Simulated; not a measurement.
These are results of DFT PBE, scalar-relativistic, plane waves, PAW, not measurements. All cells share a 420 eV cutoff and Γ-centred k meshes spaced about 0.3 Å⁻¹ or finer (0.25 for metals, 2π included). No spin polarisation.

Temperature and zero-point effects are left out.

Two forms of TaW2N4 were relaxed alike.

A.

```xyz
7
Lattice="4.9493 0.0000 0.0000 0.0000 2.9190 0.0000 -0.3530 0.0000 5.5206" Properties=species:S:1:pos:R:3 pbc="T T T"
Ta   -0.1765    0.0000    2.7603
W     2.4747    1.4595    0.0000
W     0.0000    0.0000    0.0000
N     1.3232    0.0000    4.2367
N     3.8576    1.4595    4.1099
N     0.7387    1.4595    1.4107
N     3.2731    0.0000    1.2840
```

B.

```xyz
14
Lattice="0.0000 4.3471 4.3471 4.3471 0.0000 4.3471 4.3471 4.3471 0.0000" Properties=species:S:1:pos:R:3 pbc="T T T"
Ta    4.3471    4.3471    4.3471
Ta    6.5207    6.5207    6.5207
W     1.0868    3.2604    3.2604
W     3.2604    1.0868    3.2604
W     3.2604    3.2604    1.0868
W     1.0868    1.0868    1.0868
N     5.4686    3.2257    5.4686
N     5.4686    5.4686    3.2257
N     3.2257    5.4686    5.4686
N     3.2257    3.2257    3.2257
N     7.6422    7.6422    7.6422
N     7.6422    5.3992    5.3992
N     5.3992    5.3992    7.6422
N     5.3992    7.6422    5.3992
```

Problem. Which is lower in energy, and by how much?

Solution. They are level within the accuracy (4 meV/atom apart, with B the lower in these runs). A has space group P2/m (No. 10), 11.4 Å³/atom and no gap on its mesh; B has the spinel type, space group Fd-3m (No. 227), 11.7 Å³/atom and no gap. Counting N atoms around Ta and W (those within 1.25 times the shortest such distance or 1.15 times the sum of covalent radii, 1.27 where that leaves under three), A has Ta 6, W 6 and B has Ta 4, W 6. Both come from trial cells of a structure search, whose lowest cell (C2/m, 10.8 Å³/atom) lies 107 meV/atom below the lower of the two.

The k mesh leaves some 4 meV/atom of noise in the energy of each metallic cell. Spin–orbit coupling, which can matter for Ta and W, is left out. Trial moments fell under 0.15 μB along the way in P2/m and Fd-3m; another start might hold them. Cells relaxed within their symmetry can be saddle points. Some types were kept out of the candidates beforehand, so the set may lack a known form.

Wall times with 7 to 14 atoms in the input, where recorded: PBE single point (4 runs), 23 to 24 s each; PBE cell relaxation (3 runs), 73 s to 2.3 min each. They ran on one thread of Intel Xeon Platinum 8259CL (Skylake/Cascade Lake). Launch command: `dft run input.yaml --threads 1 --pin off --max-ram 2560MiB --backend cpu --events-out ev --progress --plain --runs-dir out`. The times give a sense of scale, and aren't a controlled comparison. The hosts were shared with other jobs. The program was a development build.
